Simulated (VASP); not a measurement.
A VASP 6.6.1 single-point calculation on AlP

INCAR

```
IBRION = -1
LREAL = .FALSE.
ISMEAR = 0
PREC = Accurate
ISIF = 2
NELM = 98
SIGMA = 0.01
NBANDS = 11
GGA = CA
LASPH = .FALSE.
NSW = 0
LWAVE = .FALSE.
ENCUT = 500
LCHARG = .FALSE.
EDIFF = 1E-7
```

KPOINTS

```
KPOINTS created by Atomic Simulation Environment
0
Gamma
8 8 8
0 0 0
```

POSCAR

```
Al P
 1.0000000000000000
     0.0000000000000000    2.7392572088392972    2.7392572088392972
     2.7392572088392972    0.0000000000000000    2.7392572088392972
     2.7392572088392972    2.7392572088392972    0.0000000000000000
 Al  P
   1   1
Cartesian
  0.0000000000000000  0.0000000000000000  0.0000000000000000
  1.3696286044196486  1.3696286044196486  1.3696286044196486
```

The recommended LDA PAW datasets give the neutral cell 8 valence electrons.

Command

```
mpirun -np 1 vasp_std
```

Problem. How does this run end, and what does it give?

Solution. It converged. Results: gap between bands v and c on the k mesh 1.46 eV; least direct gap on the k mesh 3.03 eV; pressure -2.1 GPa. Band v is the last that the valence electrons fill when counted band by band, and c is the next.

OSZICAR

```
N       E                     dE             d eps       ncg     rms          rms(c)
DAV:   1     0.981032984374E+01    0.98103E+01   -0.30368E+03   646   0.538E+02
DAV:   2    -0.110124871558E+02   -0.20823E+02   -0.19865E+02   851   0.895E+01
DAV:   3    -0.118259872272E+02   -0.81350E+00   -0.81131E+00   823   0.166E+01
DAV:   4    -0.118323230886E+02   -0.63359E-02   -0.63348E-02   779   0.176E+00
DAV:   5    -0.118324003905E+02   -0.77302E-04   -0.77301E-04   799   0.187E-01    0.459E+00
DAV:   6    -0.114736754479E+02    0.35872E+00   -0.69970E-01   724   0.304E+00    0.284E+00
DAV:   7    -0.114113080960E+02    0.62367E-01   -0.21636E-01   780   0.182E+00    0.142E+00
DAV:   8    -0.114061601394E+02    0.51480E-02   -0.16934E-02   743   0.598E-01    0.184E-01
DAV:   9    -0.114060062725E+02    0.15387E-03   -0.11543E-03   768   0.172E-01    0.611E-02
DAV:  10    -0.114060200235E+02   -0.13751E-04   -0.40644E-05   744   0.331E-02    0.207E-02
DAV:  11    -0.114060232755E+02   -0.32520E-05   -0.61337E-06   758   0.135E-02    0.128E-02
DAV:  12    -0.114060230428E+02    0.23267E-06   -0.10911E-06   738   0.442E-03    0.743E-04
DAV:  13    -0.114060230477E+02   -0.48556E-08   -0.41730E-08   460   0.120E-03
   1 F= -.11406023E+02 E0= -.11406023E+02  d E =-.440761E-23
```

On sound settings LDA gives a gap of 1.46 eV on its mesh and a pressure of -2.1 GPa for the intended cell.

The VASP run behind this (2 atoms in its input) took 7.5 s of wall time on one MPI rank of Intel Xeon Platinum 8488C. The host was shared, so the time is rough.
